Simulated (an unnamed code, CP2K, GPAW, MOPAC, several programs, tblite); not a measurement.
# SrZrO3 (cubic perovskite) from semi-empirical methods to plane-wave DFT

SrZrO3 built on the cubic perovskite prototype, relaxed with r2SCAN in the unnamed code, was computed with several methods. It is cubic, Pm-3m (No. 221); a = 4.148 Å in the conventional setting, 14.27 Å³ an atom. Sr is surrounded by 12 O at 2.93 Å; Zr is surrounded by 6 O at 2.07 Å; O is surrounded by 2 Zr at 2.07 Å and 4 Sr at 2.93 Å. (Simulation; spin polarisation is off.)

```yaml
crystal:
  lattice:
    - [4.14767, 0.00000, 0.00000]
    - [0.00000, 4.14767, 0.00000]
    - [0.00000, 0.00000, 4.14767]
  atoms:
    - { symbol: Sr, position: [0.00000, 0.00000, 0.00000] }
    - { symbol: Zr, position: [0.50000, 0.50000, 0.50000] }
    - { symbol: O, position: [0.50000, 0.50000, 0.00000] }
    - { symbol: O, position: [0.50000, 0.00000, 0.50000] }
    - { symbol: O, position: [0.00000, 0.50000, 0.50000] }
```

Gaps and times are for a single point on this cell; volume and bulk modulus come from each method's own relaxation or energy curve at fixed shape. Times are rough, from shared hosts (Arm Neoverse V2), and each method has its own mesh and cell size. A dagger marks a closed or tiny gap in a crystal that DFT finds insulating: a failure of the method or a wrong SCF state. GFN1-xTB (tblite): levels, charges or heat of formation failed a check of plausibility, so no values are given. A star marks a curve whose lowest point is an end point. PM6 (MOPAC), PM7 (MOPAC), GFN1-xTB (tblite), GFN2-xTB (tblite) treat a cluster of cells at its zone centre, which samples few k points: where these miss a band edge, the gap comes out too large for that reason alone. Gaps from k meshes are read at a limited set of points (mesh, symmetry points, PBE's band edges), so each method's own least gap may be somewhat smaller. xTB and the PM methods were fitted mostly to molecules, and can miss a solid's gap by electronvolts. Minimal bases can be far off for gaps. GLLB-SC's gap includes the derivative discontinuity. d marks a direct gap, i an indirect one (no mark: not told apart), a dash a value that wasn't computed or didn't pass its checks.

| method | kind | gap (eV) | own volume (Å³/atom) | bulk modulus (GPa) | atoms computed | processor time |
| --- | --- | --- | --- | --- | --- | --- |
| light PBE (260 eV, its own mesh) | light plane-wave | 3.10 i | – | – | 5 | 0.85 s |
| GFN1-xTB (tblite) | tight binding | – | – | – | 40 | – |
| PM7 (MOPAC) | semi-empirical | 9.34 | – | – | 40 | – |
| PBE | semilocal | 3.36 i | 14.52 | 153 | 5 | 3 s |
| PM6 (MOPAC) | semi-empirical | 7.15 | – | – | 40 | – |
| GFN2-xTB (tblite) | tight binding | 0.00† | 12.75* | – | 40 | – |
| r2SCAN | semilocal | 3.90 i | 14.27 | 166 | 5 | 7.9 s |
| PBE/SZV (CP2K) | small basis | 2.42 d | 15.10 | 153 | 5 | – |
| GLLB-SC (GPAW) | model potential | 6.42 | – | – | 5 | – |
| PBE/DZVP (CP2K) | small basis | 3.27 i | 14.53 | 155 | 5 | – |

Against r2SCAN (3.90 eV) and with closed or daggered gaps left aside, the nearest gap at the points sampled is that of PBE (-0.54 eV) and the farthest that of PM7 (MOPAC) (+5.44 eV). r2SCAN is only a yardstick of convenience: semilocal gaps usually lie below measured ones, which GLLB-SC and hybrids aim to mend.

Volumes against r2SCAN's: PBE +1.8 %, PBE/SZV (CP2K) +5.8 %, PBE/DZVP (CP2K) +1.8 %.

The runs are scalar-relativistic, without spin-orbit coupling.
